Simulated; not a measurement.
**Notes on InAs2H**

```yaml
crystal:
  lattice:
    - [6.25723, 0.00000, 0.00000]
    - [0.00000, 5.42452, 0.00000]
    - [0.00000, 0.00000, 3.88995]
  atoms:
    - { symbol: H, position: [0.52000, 0.21300, 0.00000] }
    - { symbol: H, position: [0.02000, 0.78700, 0.50000] }
    - { symbol: As, position: [0.63600, 0.01800, 0.00000] }
    - { symbol: As, position: [0.13600, 0.98200, 0.50000] }
    - { symbol: As, position: [0.36200, 0.47800, 0.00000] }
    - { symbol: As, position: [0.86200, 0.52200, 0.50000] }
    - { symbol: In, position: [0.00000, 0.26438, 0.00000] }
    - { symbol: In, position: [0.50000, 0.73562, 0.50000] }
```

The numbers come from plane-wave PAW DFT: PBEsol, no spin polarisation, 420 eV, 6×6×9 Γ-centred k points, fermi-dirac occupations (width 0.1 eV). Nothing was relaxed.

At the Fermi level: It is a metal, with about 2.8 states/eV a cell as the mean within 0.25 eV of the Fermi level, mostly As p (88 %).
Charges: Bader charges in e: In +0.66, As -0.29 to -0.11, H -0.26. In the mean In gives up most and H takes most.
Formation energy: 0.77 eV an atom against the elements' usual phases (free molecules for gases, crystals otherwise, with no correction for O₂ or N₂), so at this geometry it isn't bound against them. Relaxing would lower it.
Forces: The largest is on As3 (and as large on other atoms): 8.48 eV/Å, components (5.32, -6.61, 0.00). It makes 176° with the line to a nearest neighbour, H1 at 1.28 Å, pointing away from it.
Contacts: H–As at 1.28 Å: least valence density 1.56 e/Å³ and ELF 0.89 there. In–As at 2.54 Å: least valence density 0.45 e/Å³ and ELF 0.37 there. These are pseudo-fields; inside the PAW spheres they differ from the all-electron ones.
Stress: The pressure is 26.0 GPa (compression positive), so with the atoms held at these fractions the cell would first expand; the forces are large, so a full relaxation may end otherwise. The principal stresses 16.6, 27.3, 34.3 GPa differ, so its shape would change too.

Origin: a known structure type with other elements, at an estimated volume, so it need not be a known compound. Caveats: atoms or cell far from equilibrium.

Time and hardware: the run behind this (8 atoms in its input) needed 3.9 min (wall time) on one thread (processor not recorded). The program was a development build.
